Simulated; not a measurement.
Structure search: one NiF4 candidate

Method: DFT PBE, scalar-relativistic, plane waves, PAW. Cutoff 420 eV, Gaussian smearing, Γ-centred meshes. Cell and atoms relax first on a coarse mesh, the cell is then made exact in the group found at 0.06 to 0.08 Å, and last on a converged mesh; the steps can't lower the symmetry of their start. Collinear spin, starting moments Ni 2.0 (×2) μB.

The cell of NiF4 is invented: random cell by space group and Wyckoff sites (P4_2/nmc, No. 137). The dimensions are guesses.

```
CELL_PARAMETERS angstrom
4.52242 0.00000 0.00000
0.00000 4.52242 0.00000
0.00000 0.00000 6.58894
ATOMIC_POSITIONS crystal
Ni 0.00000 0.00000 0.00000
Ni 0.50000 0.50000 0.50000
F 0.00000 0.50000 0.50204
F 0.50000 0.00000 0.49796
F 0.50000 0.00000 0.99796
F 0.00000 0.50000 0.00204
F 0.00000 0.00000 0.69967
F 0.00000 0.00000 0.30033
F 0.50000 0.50000 0.80033
F 0.50000 0.50000 0.19967
```

Energies over the elements count from the elements' standard structures at the same level (F₂ as a molecule), with no fitted energy shifts.

**Question.** Describe the relaxed structure.

**Answer.** The symmetry goes from P4_2/nmc (No. 137) to I4/mmm (No. 139), and the primitive cell from 10 to 5 atoms. The volume per atom shrinks by 1.3 %, from 13.5 to 13.3 Å³. The shortest distance goes from 1.98 Å (Ni–F) to 1.73 Å (Ni–F). The end is written in a standard setting, so origin, axes and order of atoms can differ from the start's. Conventional cell: a = 3.778 Å, c = 9.322 Å. Ni is surrounded by 2 F at 1.73 Å and 4 F at 1.89 Å; around F on a site of symmetry mmm lie 2 Ni at 1.89 Å; F on a site of symmetry 4mm is surrounded by 1 Ni at 1.73 Å.

Space group I4/mmm (No. 139). a = 3.778 Å, b = 3.778 Å, c = 9.322 Å, α = 90.00°, β = 90.00°, γ = 90.00°
| atom | site | symmetry | x | y | z |
| --- | --- | --- | --- | --- | --- |
| Ni | 2a | 4/mmm | 0.0000 | 0.0000 | 0.0000 |
| F | 4c | mmm. | 0.5000 | 0.0000 | 0.0000 |
| F | 4e | 4mm | 0.5000 | 0.5000 | 0.3140 |

**Question.** Give its energy and gap.

**Answer.**

- Formation energy: −1.23 eV/atom
- Gap on the 12×12×12 mesh of the 5-atom cell: 0 eV (a metal)
- Net moment per atom: 0.20 μB
- Moment by site: Ni 0.5; F 0.2 (×2) μB

The last run used collinear spin and Gaussian smearing of 0.10 eV. Weakly bound directions are ill-defined at this level, which has no dispersion term. In such compounds of Ni a zero gap at this level may well be an artefact, since no Hubbard U is applied. The magnetic state reached may not be the lowest. A structure relaxed within its symmetry needn't be a true minimum. Another cell of the same search, in Cmmm, lies 49 meV/atom lower, so this cell isn't the stable form at this level. Site moments count only spheres around the atoms; the net moment includes the space between them.

Time and hardware: 4 of the runs behind this (inputs of 5 to 10 atoms; 1 unconverged or failed) lasted 32 s to 8.8 min of wall time each, on 1 to 4 threads of Arm Neoverse V1. Launch command of the longest: `dft run input.yaml --threads 1 --pin off --max-ram 2560MiB --backend cpu --events-out ev --progress --plain --runs-dir out`. The hosts were shared with other jobs. The program was a development build.
